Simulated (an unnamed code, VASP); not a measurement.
# Te2Mo in VASP and in the unnamed code

```
Mo Te
1.0
     3.50438    0.00000    0.00000
    -1.75219    3.03488    0.00000
     0.00000    0.00000   24.76697
Mo Te
2 4
Direct
  0.00000 0.00000 0.25505
  0.00000 0.16667 0.55841
  0.33333 0.66667 0.32840
  0.33333 0.66667 0.18169
  0.33333 0.83333 0.63177
  0.33333 0.83333 0.48506
```

Alike in both runs: task single point; functional PBE; dispersion D3(BJ); k mesh 9 × 9 × 1; occupations gaussian, width 0.05 eV; no spin polarisation.

|  | VASP | unnamed code |
| --- | --- | --- |
| version | VASP 6.6.1 | unnamed code |
| potentials or method | VASP PAW PBE potentials, release 64 (Mo_sv, Te) | scalar-relativistic, plane waves, PAW |
| plane-wave cutoff (eV) | 520 | 420 |
| valence electrons in the cell | 52 | 92 |

```tsv
	VASP	unnamed code	unnamed code less VASP
gap on the k mesh at the Fermi level (eV)	1.13	1.12	-0.004
least direct gap on the mesh (eV)	1.15	1.15	0.000
rms of the force components (eV/Å)	0.015	0.016	+0.0008
```

The two sets of potentials don't hold the same shells in valence.

Caveats: spin-orbit coupling is left out, which moves the levels of the heavy elements.

How long it took:

|  | VASP | unnamed code |
| --- | --- | --- |
| wall time | not given | 68 s |
| run on | 1 core | 1 thread |
| processor | AMD EPYC 9R45 (Zen 5) | Arm Neoverse V2 |
| launch command | `mpirun -np 1 vasp_std > vasp.out` | `dft run input.yaml --threads 1 --pin off --max-ram 3072MiB --backend cpu --events-out ev --progress --plain --runs-dir out` |

Each run was timed once on a host shared with other jobs, which can slow it. A run may also have computed things that aren't shown. The unnamed code was a development build. These times show the scale of the cost.
